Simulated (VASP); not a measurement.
Crystal: Be3CdTe4.

```
CELL_PARAMETERS angstrom
5.30091 0.00000 0.00000
0.00000 5.30091 0.00000
0.00000 0.00000 5.30091
ATOMIC_POSITIONS crystal
Be 0.00000 0.50000 0.50000
Be 0.50000 0.00000 0.50000
Be 0.50000 0.50000 0.00000
Cd 0.00000 0.00000 0.00000
Te 0.50000 0.50000 0.50000
Te 0.50000 0.00000 0.00000
Te 0.00000 0.00000 0.50000
Te 0.00000 0.50000 0.00000
```

The cell was built by a generator and needn't be a form met in nature.

- Program: VASP 6.6.1
- Task: relaxation of cell and atoms
- Functional: PBE
- Potentials or basis: VASP PAW PBE potentials, release 64 (Be, Cd, Te)
- Cutoff: 520 eV
- k mesh: 3 × 3 × 3
- Occupations: gaussian, width 0.15 eV
- Spin: no spin polarisation

At the start: pressure 15.7 GPa; volume 18.62 Å³/atom.

Question: Where does the relaxation end?

Answer: Over 3 steps the energy falls by 147.9 meV/atom and the volume is 22.13 Å³/atom (+18.9 %); space group Pm-3m (No. 221, to 0.05 Å).

Step by step:
| step | energy change (eV) | largest force (eV/Å) | pressure (GPa) | volume (Å³) |
| --- | --- | --- | --- | --- |
| 1 | 0.0000 | 0.0000 | 15.65 | 148.95 |
| 2 | -0.9884 | 0.0000 | -3.95 | 191.70 |
| 3 | -1.1830 | 0.0000 | 0.06 | 177.06 |

Final structure:
```
Be Cd Te
1.0
     5.61529    0.00000    0.00000
     0.00000    5.61529    0.00000
     0.00000    0.00000    5.61529
Be Cd Te
3 1 4
Direct
  0.00000 0.50000 0.50000
  0.50000 0.00000 0.50000
  0.50000 0.50000 0.00000
  0.00000 0.00000 0.00000
  0.50000 0.50000 0.50000
  0.50000 0.00000 0.00000
  0.00000 0.00000 0.50000
  0.00000 0.50000 0.00000
```

Caveat: the k mesh is coarse (spacing up to 0.40 Å⁻¹), so the values aren't converged; the volume moved by over 15 % at a fixed basis, so the end points are rough.

Run time: the PBE cell relaxation behind this (8 atoms in its input) needed 12 s of wall time on 4 MPI ranks of Intel Xeon Platinum 8259CL (Skylake/Cascade Lake). Launch command: `mpirun -np 4 vasp_std > vasp.out`. The host was shared with other jobs, which can slow a run.
